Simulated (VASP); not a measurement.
# Ga2AsP (R3m) in VASP: settings compared

One crystal, Ga2AsP, is run at these levels: PBEsol, LDA; tasks: band structure.

Everything below comes from runs of VASP 6.6.1. Logs are shortened: lines on timing, memory, paths and dates and some standing lists are left out, and cuts for length are marked.

## 1. The structure

Symmetry: R3m, No. 160, trigonal system. Conventional cell: a = 3.960 Å, b = 3.960 Å, c = 19.402 Å, α = 90.00°, β = 90.00°, γ = 120.00°. Ga (site symmetry 3m) has 3 As at 2.43 Å and 1 P at 2.43 Å as nearest neighbours. Around Ga (site symmetry 3m) lie 1 As at 2.43 Å and 3 P at 2.43 Å. As (site symmetry 3m) is surrounded by 4 Ga at 2.43 Å. Around P (site symmetry 3m) lie 4 Ga at 2.43 Å.

The cell comes from a database or a generator and needn't be the stable form of this composition.

## 2. Band structure, PBEsol

The input, POSCAR:

```
Ga2AsP
1.0
    0.0000000000     -2.8004517700     -2.8004517700
   -2.8004517700      0.0000000000     -2.8004517700
    2.8004517700      2.8004517700     -5.6009035400
Ga As P
2 1 1
Direct
    0.5000000000      0.5000000000      0.5000000000
    0.0000000000      0.0000000000      0.0000000000
    0.8750000000      0.8750000000      0.3750000000
    0.3750000000      0.3750000000      0.8750000000
```

The input, INCAR.step1:

```
ALGO     = Normal         # electronic algorithm
EDIFF    = 1E-6           # SCF threshold, eV
ENCUT    = 520            # plane-wave cutoff, eV
GGA      = PS             # functional
ISIF     = 2              # what is computed and relaxed
ISMEAR   = 0              # smearing method
LASPH    = T              # aspherical terms in the spheres
LCHARG   = T              # write CHGCAR
LREAL    = F              # projectors in reciprocal space
LWAVE    = F              # write WAVECAR
NBANDS   = 26             # bands
NELM     = 60             # most SCF steps
PREC     = Accurate       # precision mode
SIGMA    = 0.02           # smearing width, eV
```

The input, KPOINTS.step1:

```
k-points
0
Gamma
  7 7 7
```

The input, INCAR.step2:

```
ALGO     = Normal         # electronic algorithm
EDIFF    = 1E-6           # SCF threshold, eV
ENCUT    = 520            # plane-wave cutoff, eV
GGA      = PS             # functional
ICHARG   = 11             # starting density
ISIF     = 2              # what is computed and relaxed
ISMEAR   = 0              # smearing method
LASPH    = T              # aspherical terms in the spheres
LCHARG   = F              # write CHGCAR
LREAL    = F              # projectors in reciprocal space
LWAVE    = F              # write WAVECAR
NBANDS   = 26             # bands
NELM     = 60             # most SCF steps
PREC     = Accurate       # precision mode
SIGMA    = 0.05           # smearing width, eV
```

The input, KPOINTS.step2:

```
path GLB1,BZGX,QFP1Z,LP
15
line-mode
reciprocal
 0.0000000000  0.0000000000  0.0000000000  G
 0.0000000000 -0.5000000000  0.0000000000  L

 0.0000000000 -0.5000000000  0.0000000000  L
 0.3750000000 -0.3125000000  0.1875000000  B1

 0.3125000000 -0.3125000000  0.5000000000  B
 0.0000000000  0.0000000000  0.5000000000  Z

 0.0000000000  0.0000000000  0.5000000000  Z
 0.0000000000  0.0000000000  0.0000000000  G

 0.0000000000  0.0000000000  0.0000000000  G
 0.3437500000 -0.3437500000  0.0000000000  X

 0.3437500000 -0.3125000000  0.3437500000  Q
 0.5000000000  0.0000000000  0.5000000000  F

 0.5000000000  0.0000000000  0.5000000000  F
 0.4687500000  0.0000000000  0.6562500000  P1

 0.4687500000  0.0000000000  0.6562500000  P1
 0.0000000000  0.0000000000  0.5000000000  Z

 0.0000000000 -0.5000000000  0.0000000000  L
 0.0000000000 -0.4687500000  0.3437500000  P
```

Potentials or basis: VASP PAW PBE potentials, release 64 (Ga_d, As, P).

Launch:

```bash
cat potpaw_PBE.64/Ga_d/POTCAR potpaw_PBE.64/As/POTCAR potpaw_PBE.64/P/POTCAR > POTCAR
cp INCAR.step1 INCAR
cp KPOINTS.step1 KPOINTS
mpirun -np 1 vasp_std > vasp.out
cp INCAR.step2 INCAR
cp KPOINTS.step2 KPOINTS
mpirun -np 1 vasp_std > vasp.out
```

OUTCAR:

```text
EDIFF = 1E-6
   ENCUT = 520
   GGA = PS
   ICHARG = 11
   ISIF = 2
   ISMEAR = 0
   LASPH = T
   LREAL = F
   NELM = 60
   PREC = Accurate

 ion  position               nearest neighbor table
   1  0.500  0.500  0.500-   3 2.43   4 2.43   3 2.43   3 2.43
   2  0.000  0.000  0.000-   3 2.43   4 2.43   4 2.43   4 2.43
   3  0.875  0.875  0.375-   1 2.43   1 2.43   1 2.43   2 2.43
   4  0.375  0.375  0.875-   2 2.43   2 2.43   1 2.43   2 2.43

  LATTYP: Found a trigonal (rhomboedric) cell.
 ALAT       =     6.8596778858
 COS(alpha) =     0.8333333333

  Lattice vectors:

 A1 = (   2.8004517700,   5.6009035400,  -2.8004517700)
 A2 = (   5.6009035400,   2.8004517700,  -2.8004517700)
 A3 = (   2.8004517700,   2.8004517700,  -5.6009035400)

Analysis of symmetry for initial positions (statically):
=====================================================================
 Subroutine PRICEL returns:
 Original cell was already a primitive cell.

 Routine SETGRP: Setting up the symmetry group for a
 trigonal (rhombohedral) supercell.

 Subroutine GETGRP returns: Found  6 space group operations
 (whereof  6 operations were pure point group operations)
 out of a pool of 12 trial point group operations.

The static configuration has the point symmetry C_3v.

Analysis of symmetry for dynamics (positions and initial velocities):
=====================================================================
 Subroutine PRICEL returns:
 Original cell was already a primitive cell.

 Routine SETGRP: Setting up the symmetry group for a
 trigonal (rhombohedral) supercell.

 Subroutine GETGRP returns: Found  6 space group operations
 (whereof  6 operations were pure point group operations)
 out of a pool of 12 trial point group operations.

The dynamic configuration has the point symmetry C_3v.

 Subroutine INISYM returns: Found  6 space group operations
 (whereof  6 operations are pure point group operations),
 and found     1 'primitive' translations

----------------------------------------------------------------------------------------

                                     Primitive cell

  volume of cell :      87.8505

  direct lattice vectors                    reciprocal lattice vectors
     0.000000000 -2.800451770 -2.800451770     0.089271311 -0.267813932 -0.089271311
    -2.800451770  0.000000000 -2.800451770    -0.267813932  0.089271311 -0.089271311
     2.800451770  2.800451770 -5.600903540     0.089271311  0.089271311 -0.089271311

  length of vectors
     3.960436874  3.960436874  6.859677886     0.296079442  0.296079442  0.154622446

  position of ions in fractional coordinates (direct lattice)
     0.500000000  0.500000000  0.500000000
     0.000000000  0.000000000  0.000000000
     0.875000000  0.875000000  0.375000000
     0.375000000  0.375000000  0.875000000

  ion indices of the primitive-cell ions
   primitive index   ion index
                 1           1
                 2           2
                 3           3
                 4           4

----------------------------------------------------------------------------------------

 KPOINTS: path GLB1,BZGX,QFP1Z,LP

Interpolating k-points between supplied coordinates.

 Line segments in fractional coordinates (reciprocal lattice):
    0.000000  0.000000  0.000000  ...  0.000000 -0.500000  0.000000
    0.000000 -0.500000  0.000000  ...  0.375000 -0.312500  0.187500
    0.312500 -0.312500  0.500000  ...  0.000000  0.000000  0.500000
    0.000000  0.000000  0.500000  ...  0.000000  0.000000  0.000000
    0.000000  0.000000  0.000000  ...  0.343750 -0.343750  0.000000
    0.343750 -0.312500  0.343750  ...  0.500000  0.000000  0.500000
    0.500000  0.000000  0.500000  ...  0.468750  0.000000  0.656250
    0.468750  0.000000  0.656250  ...  0.000000  0.000000  0.500000
    0.000000 -0.500000  0.000000  ...  0.000000 -0.468750  0.343750

 Generated    15 points on each line segment, for a total of    135 k-points:

 Following reciprocal coordinates:
            Coordinates               Weight
  0.000000  0.000000  0.000000      0.007407
  0.000000 -0.035714  0.000000      0.007407
  0.000000 -0.071429  0.000000      0.007407
  0.000000 -0.107143  0.000000      0.007407
  0.000000 -0.142857  0.000000      0.007407
  0.000000 -0.178571  0.000000      0.007407
[... 16 lines left out ...]
  0.187500 -0.406250  0.093750      0.007407
  0.214286 -0.392857  0.107143      0.007407
 [... further k-points ...]
   k-points           NKPTS =    135   k-points in BZ     NKDIM =    135   number of bands    NBANDS=     26
   number of dos      NEDOS =    301   number of ions     NIONS =      4
   total plane-waves  NPLWV =  48600
   dimension x,y,z NGX =    30 NGY =   30 NGZ =   54
   dimension x,y,z NGXF=    60 NGYF=   60 NGZF=  108
   ions per type =               2   1   1
   NGX,Y,Z   is equivalent  to a cutoff of  12.59, 12.59, 13.09 a.u.
   NGXF,Y,Z  is equivalent  to a cutoff of  25.19, 25.19, 26.17 a.u.
 SYSTEM =  unknown system
   PREC   = accura    normal or accurate (medium, high low for compatibility)
   ISTART =      0    job   : 0-new  1-cont  2-samecut
   ICHARG =     11    charge: 1-file 2-atom 10-const
   ISPIN  =      1    spin polarized calculation?
   LNONCOLLINEAR =      F non collinear calculations
   LSORBIT =      F    spin-orbit coupling
   LASPH  =      T    aspherical Exc in radial PAW
   ENCUT  =  520.0 eV  38.22 Ry    6.18 a.u.   7.36  7.36 12.75*2*pi/ulx,y,z
   NELM   =     60;   NELMIN=  2; NELMDL=  0     # of ELM steps
   EDIFF  = 0.1E-05   stopping-criterion for ELM
   LREAL  =      F    real-space projection
   EDIFFG = 0.1E-04   stopping-criterion for IOM
   NSW    =      0    number of steps for IOM
   IBRION =     -1    ionic relax: 0-MD 1-quasi-New 2-CG
   NFREE  =      0    steps in history (QN), initial steepest desc. (CG)
   ISIF   =      2    stress and relaxation
   ISYM   =      2    0-nonsym 1-usesym 2-fastsym
   POTIM  = 0.5000    time-step for ionic-motion
   TEBEG  =    0.0;   TEEND  =   0.0 temperature during run
   PSTRESS=    0.0 pullay stress
   NELECT =      36.0000    total number of electrons
   NUPDOWN=      -1.0000    fix difference up-down
   EMIN   =  10.00;   EMAX   =-10.00  energy-range for DOS
   EFERMI =   0.00;   METHOD = LEGACY
   ISMEAR =     0;   SIGMA  =   0.05  broadening in eV -4-tet -1-fermi 0-gaus
   EFERMI_NEDOS =   21; number of points for ismear=-14 and -15
   IALGO  =     38    algorithm
   IMIX   =      4    mixing-type and parameters
     AMIX     =   0.40;   BMIX     =  1.00
     AMIX_MAG =   1.60;   BMIX_MAG =  1.00
  volume/ion in A,a.u.               =      21.96       148.21
  Fermi-wavevector in a.u.,A,eV,Ry     =   1.215983  2.297875 20.117780  1.478615
  Thomas-Fermi vector in A             =   2.351352
   LORBIT       =      0    0 simple, 1 ext, 2 COOP (PROOUT), +10 PAW based schemes
   GGA     = PS    functional components
   LHFCALC =     F    Hartree Fock is set to
   AEXX    =    0.0000 exact exchange contribution
   IVDW    =     0    specifies the selected vdW correction
   LEPSILON=     F    determine dielectric tensor
   LRPA    =     F    only Hartree local field effects (RPA)
 non-spin polarized calculation
 Gauss-broadening in eV      SIGMA  =   0.05
  energy-cutoff  :      520.00
  volume of cell :       87.85
 maximum number of plane-waves:      2415
 NGX is ok and might be reduce to    30

 number of electron      36.0000023 magnetization

 Free energy of the ion-electron system (eV)
  ---------------------------------------------------
  ext. energy  EPLUGINS =         0.00000000
  ---------------------------------------------------
  free energy    TOTEN  =       -16.83971154 eV

  energy without entropy =      -16.83971154  energy(sigma->0) =      -16.83971154

 E-fermi :   4.2126     XC(G=0):  -9.7779

 val. band max:        3.9314451440   @ k =   0.0000   0.0000   0.0000
 cond. band min:       4.8000499978   @ k =   0.0000   0.0000   0.0000
 fundamental gap:      0.8686048538
 Fermi energy:         4.2125599931

 k-point     1 :       0.0000    0.0000    0.0000
  band No.  band energies     occupation
      1     -10.7846      2.00000
      2     -10.7249      2.00000
      3     -10.7249      2.00000
      4     -10.7025      2.00000
      5     -10.6659      2.00000
      6     -10.6659      2.00000
[... 18 lines left out ...]
     25       8.5560      0.00000
     26      11.7839      0.00000

 k-point     2 :       0.0000   -0.0357    0.0000
  band No.  band energies     occupation
      1     -10.7851      2.00000
      2     -10.7252      2.00000
      3     -10.7245      2.00000
      4     -10.7022      2.00000
      5     -10.6662      2.00000
      6     -10.6655      2.00000
[... 18 lines left out ...]
     25       8.6023      0.00000
     26      11.7810      0.00000

 k-point     3 :       0.0000   -0.0714    0.0000
  band No.  band energies     occupation
      1     -10.7866      2.00000
      2     -10.7258      2.00000
      3     -10.7232      2.00000
      4     -10.7013      2.00000
      5     -10.6671      2.00000
      6     -10.6645      2.00000
[... 18 lines left out ...]
     25       8.7384      0.00000
     26      11.9145      0.00000

 k-point     4 :       0.0000   -0.1071    0.0000
  band No.  band energies     occupation
      1     -10.7890      2.00000
      2     -10.7271      2.00000
      3     -10.7212      2.00000
      4     -10.6999      2.00000
      5     -10.6683      2.00000
      6     -10.6629      2.00000
[... 18 lines left out ...]
     25       8.9563      0.00000
     26      12.0323      0.00000
[... 496 lines left out ...]
      1     -10.8319      2.00000
      2     -10.7532      2.00000
      3     -10.6957      2.00000
      4     -10.6734      2.00000
      5     -10.6674      2.00000
      6     -10.6484      2.00000
[... 18 lines left out ...]
     25      11.8664      0.00000
     26      12.0802      0.00000

 k-point    23 :       0.1875   -0.4062    0.0938
  band No.  band energies     occupation
      1     -10.8320      2.00000
      2     -10.7532      2.00000
      3     -10.6963      2.00000
      4     -10.6724      2.00000
      5     -10.6667      2.00000
      6     -10.6488      2.00000
[... 18 lines left out ...]
     25      11.9210      0.00000
     26      12.1153      0.00000

 k-point    24 :       0.2143   -0.3929    0.1071
  band No.  band energies     occupation
      1     -10.8322      2.00000
      2     -10.7533      2.00000
      3     -10.6968      2.00000
      4     -10.6712      2.00000
      5     -10.6661      2.00000
      6     -10.6494      2.00000
[... 18 lines left out ...]
     25      11.8273      0.00000
     26      12.0173      0.00000

 [... further k-points ...]

------------------------ aborting loop because EDIFF is reached ----------------------------------------

  FORCE on cell =-STRESS in cart. coord.  units (eV):
  Direction    XX          YY          ZZ          XY          YZ          ZX
  --------------------------------------------------------------------------------------
  -------------------------------------------------------------------------------------
  Total        1.3253358      1.3253358      1.3253358     -0.9201944      0.9201944      0.9201944
  in kB       24.1708677     24.1708677     24.1708677    -16.7820846     16.7820846     16.7820846
  external PRESSURE =      24.1708677 kB  Pullay stress =       0.0000000 kB

 VOLUME and BASIS-vectors are now :
 -----------------------------------------------------------------------------
  energy-cutoff  :      520.00
  volume of cell :       87.85
      direct lattice vectors                 reciprocal lattice vectors
     0.000000000 -2.800451770 -2.800451770     0.089271311 -0.267813932 -0.089271311
    -2.800451770  0.000000000 -2.800451770    -0.267813932  0.089271311 -0.089271311
     2.800451770  2.800451770 -5.600903540     0.089271311  0.089271311 -0.089271311

 POSITION                                       TOTAL-FORCE (eV/Angst)
 -----------------------------------------------------------------------------------
      0.00000      0.00000     -5.60090         0.453205      0.453205     -0.453205
      0.00000      0.00000      0.00000        -0.233942     -0.233942      0.233942
     -1.40023     -1.40023     -7.00113        -0.091369     -0.091369      0.091369
      1.40023      1.40023     -7.00113        -0.127894     -0.127894      0.127894
 -----------------------------------------------------------------------------------
    total drift:                               -0.039742     -0.039742      0.039746

  FREE ENERGIE OF THE ION-ELECTRON SYSTEM (eV)
  ---------------------------------------------------
  free  energy   TOTEN  =       -16.8397115380 eV

  energy  without entropy=      -16.8397115380  energy(sigma->0) =      -16.83971154
```

Run time: 3.7 min. Hardware: 1 thread of AMD EPYC 7R13 (Zen 3), shared host; peak memory 0.39 GiB.

What came out:

* Band gap on the k mesh: 0.87 eV, direct
* Band gap along the path: 0.87 eV, direct

Levels at the corners of the path, in eV from the valence-band top:
```csv
point,band 16,band 17,band 18,band 19,band 20,band 21
Γ,-0.02,0.00,0.00,0.87,1.17,3.75
L,-3.18,-2.02,-1.98,2.18,2.29,4.63
L,-3.18,-2.02,-1.98,2.18,2.29,4.63
B1,-3.66,-2.12,-2.07,2.50,2.54,5.13
B,-3.66,-2.12,-2.07,2.50,2.54,5.13
Z,-0.76,-0.56,-0.56,1.60,1.65,4.48
Z,-0.76,-0.56,-0.56,1.60,1.65,4.48
Γ,-0.02,0.00,0.00,0.87,1.17,3.75
Γ,-0.02,0.00,0.00,0.87,1.17,3.75
X,-3.53,-2.29,-1.99,2.20,3.50,4.26
Q,-3.53,-2.29,-1.99,2.20,3.50,4.26
F,-2.63,-1.11,-1.11,1.16,1.48,1.65
F,-2.63,-1.11,-1.11,1.16,1.48,1.65
P1,-2.54,-1.84,-1.26,1.55,1.86,2.05
P1,-2.54,-1.84,-1.26,1.55,1.86,2.05
Z,-0.76,-0.56,-0.56,1.60,1.65,4.48
L,-3.18,-2.02,-1.98,2.18,2.29,4.63
P,-2.54,-1.84,-1.26,1.55,1.86,2.05
```

Caveat: the log is that of the step along the path at fixed density, whose energy, stress, charges and moments have no meaning; the PAW data sets were made with another functional, which shifts forces and pressure a little. PBEsol gaps usually lie below the measured ones, often by a third to a half.

[end of part 1 of 3]
